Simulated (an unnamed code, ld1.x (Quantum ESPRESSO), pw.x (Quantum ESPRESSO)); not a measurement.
## Equation-of-state test of one TM potential (zinc)

| Property | Result |
| --- | --- |
| Element | Zn (Z = 30) |
| Generator | ld1.x (Quantum ESPRESSO) 7.5 |
| Type | norm-conserving Troullier–Martins (Kleinman–Bylander form) |
| Functional | PBE |
| Relativity | scalar-relativistic |
| Frozen core | [Ar] 3d10 |
| Valence charge | 2 |
| Reference configuration | 4s2 4p0 |
| Partial waves | 4s (bound): rc 1.90 bohr; 4p (bound, empty): rc 3.40 bohr; 4d channel at -0.1 Ry: rc 3.55 bohr |
| Local potential | all-electron potential smoothed inside 3.05 bohr (lloc = -1) |
| Core correction | a·sin(br)/r model core inside 1.95 bohr |

Crystal test: diamond Zn in pw.x 7.5, no spin, 8³ k-points, Fermi–Dirac smearing 0.01 Ry, cutoffs 50/200 Ry. The reference is all-electron LAPW (unnamed code) with the same functional, mesh and smearing; V0 and B0 come from Birch–Murnaghan fits to the pressures at five volumes. Errors are pseudo minus all-electron; Δ is the rms difference of the E(V) curves that follow from these fits, minima aligned, over ±6 % about the mean V0. Mesh and smearing are coarse, so the numbers serve the comparison and aren't converged zero-temperature values; the lattice is a test structure that the element need not adopt.

All-electron: a0 = 5.826 Å (V0 = 24.72 Å³/atom), B0 = 25.8 GPa.

Problem. How far does the potential miss the all-electron equation of state?

Solution. mean pressure error (GPa): -1.76. The pressure does not cross zero within the volumes sampled, so no fit is given. The largest radius (3.55 bohr) exceeds half the bond length (2.38 bohr), so the spheres overlap, which is one possible source of error among others. This is a poor potential for the solid.

```tsv
V (Å³/atom)	P all-electron (GPa)	P pseudo (GPa)
23.482	1.53	-0.91
24.100	0.71	-1.34
24.718	0.01	-1.71
25.336	-0.59	-2.03
25.954	-1.10	-2.29
```

Problem. At the middle volume, how do free energy and pressure move when the wave cutoff is lowered (ecutrho kept at four times it)?

Solution.

| cutoff (Ry) | shift of F (meV/atom) | shift of P (GPa) |
| --- | --- | --- |
| 22 | +35.5 | -0.43 |
| 30 | +6.9 | -0.22 |
| 40 | +0.6 | +0.03 |

The 8 pw.x runs together took about 45 s on one core of a shared server CPU.
